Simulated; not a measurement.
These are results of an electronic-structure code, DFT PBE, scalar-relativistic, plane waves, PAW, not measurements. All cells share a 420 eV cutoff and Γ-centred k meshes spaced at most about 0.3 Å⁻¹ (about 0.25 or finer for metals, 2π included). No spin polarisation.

Temperature and zero-point effects are left out.

Problem. Order these relaxed structures of ScAl3N3 by energy, lowest first, with the energy over the lowest of them.
A.

```
CELL_PARAMETERS angstrom
-2.17185 2.17185 3.97591
2.17185 -2.17185 3.97591
2.17185 2.17185 -3.97591
ATOMIC_POSITIONS crystal
Sc 0.69861 0.69861 0.00000
Al 0.96059 0.46059 0.50000
Al 0.46059 0.96059 0.50000
Al 0.21885 0.21885 0.00000
N 0.97565 0.97565 0.00000
N 0.71269 0.21269 0.50000
N 0.21269 0.71269 0.50000
```

B.

```
CELL_PARAMETERS angstrom
3.16918 -3.26964 0.00000
3.16918 3.26964 0.00000
-3.16356 0.00000 4.41659
ATOMIC_POSITIONS crystal
Sc 0.06694 0.06694 0.03033
Al 0.56242 0.56242 0.04633
Al 0.81189 0.32334 0.54790
Al 0.32334 0.81189 0.54790
N 0.46196 0.93337 0.30787
N 0.93337 0.46196 0.30787
N 0.66595 0.66595 0.78390
```

Solution. B (0 meV/atom), A (101 meV/atom). Forms: B Cm; A I4mm. Counting N atoms around Al and Sc (those within 1.25 times the shortest such distance or 1.15 times the sum of covalent radii; a plus sign parts nearer from farther groups; a slash parts the counts of unlike sites): B has Sc 3, Al 3; A has Sc 5, Al 4/1+4. Both come from invented guesses.

A magnetic state wasn't ruled out in cells without spin, among them Cm, I4mm. Cells relaxed within their symmetry can be saddle points. Some structure types and database cells were kept out of the candidates from the start, so a known form may be missing.
